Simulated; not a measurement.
## GdBr3 (BiF3-type structure)

Method: PBE+U (U_eff = 6 eV on Gd 4f), scalar-relativistic; collinear spin; PAW, 420 eV, Γ-centred 6×6×6 mesh, 0.05 eV Gaussian smearing; PAW files: the program's generated set soft_2.

```cif
data_structure
_symmetry_space_group_name_H-M 'Fm-3m'
_symmetry_Int_Tables_number 225
_cell_length_a 7.4350
_cell_length_b 7.4350
_cell_length_c 7.4350
_cell_angle_alpha 90.000
_cell_angle_beta 90.000
_cell_angle_gamma 90.000
_cell_volume 411.00
loop_
_atom_site_label
_atom_site_type_symbol
_atom_site_symmetry_multiplicity
_atom_site_Wyckoff_symbol
_atom_site_fract_x
_atom_site_fract_y
_atom_site_fract_z
_atom_site_occupancy
Gd1 Gd 4 a 0.00000 0.00000 0.00000 1
Br1 Br 4 b 0.50000 0.00000 0.00000 1
Br2 Br 8 c 0.25000 0.75000 0.75000 1
```

The start was a prototype's sites filled with these elements. The Crystallography Open Database lists the compound in space group C2/m, so this is a trial structure.

The cell is relaxed to zero pressure at this level.

The run used a cell of 4 atoms; the mesh refers to it.

```yaml
Volume: 25.69 Å³/atom
Band_gap: 1.36 eV
Smallest_direct_gap: 1.76 eV (over both spins)
Bader_charges: Gd 2.01; Br -0.63, -0.69 e
Bulk_modulus_Birch–Murnaghan: 52 GPa
Pressure_derivative_B0′: 4.5
Elastically_stable: no (eigenvalue of -5.5 GPa)
```

**Question.** Estimate the f electrons (orthogonalised atomic orbitals) at this level of theory (PBE+U).

**Answer.** Gd 7.03.

**Question.** What does PBE+U give for the site spin moments?

**Answer.** Gd 7.06 μB.

Bader charges against formal ones: Gd +2.01 (+3), Br −0.67 (−1). The cations give up 67 % of the formal charge; Bader charges stay under formal ones because the anions' density reaches into the cations' basins.

Within 0.6 eV of the edges the projected states are 92 % Br 4p at the top of the valence band and 95 % Gd 5d at the bottom of the conduction band. Crossing the gap moves an electron from the anion's filled p shell to the metal's empty orbitals, as in polar semiconductors.

Scalar-relativistic only: spin–orbit splittings of the heavy atoms' levels are missing. The run wasn't fully tested for a lower electronic state. Site moments are of spin, integrated over atomic spheres. A displaced or strained copy of the relaxed cell lay 1.1 meV/atom lower, so the structure isn't a true minimum at this level.

Timing: 10 of the runs behind this (inputs of 4 atoms) took 6.9 to 72 s of wall time each (median 8 s), on 2 threads of Arm Neoverse V2. For example: PBE+U single point (8 runs), 6.9 to 14 s each; PBE+U elastic-constant run, 72 s. Launch command: `dft run input.yaml --threads 2 --pin off --max-ram 2662MiB --backend cpu --events-out ev --progress --plain --runs-dir out`. The times give a sense of scale, and aren't a controlled comparison. The hosts were shared with other jobs. The program was a development build.
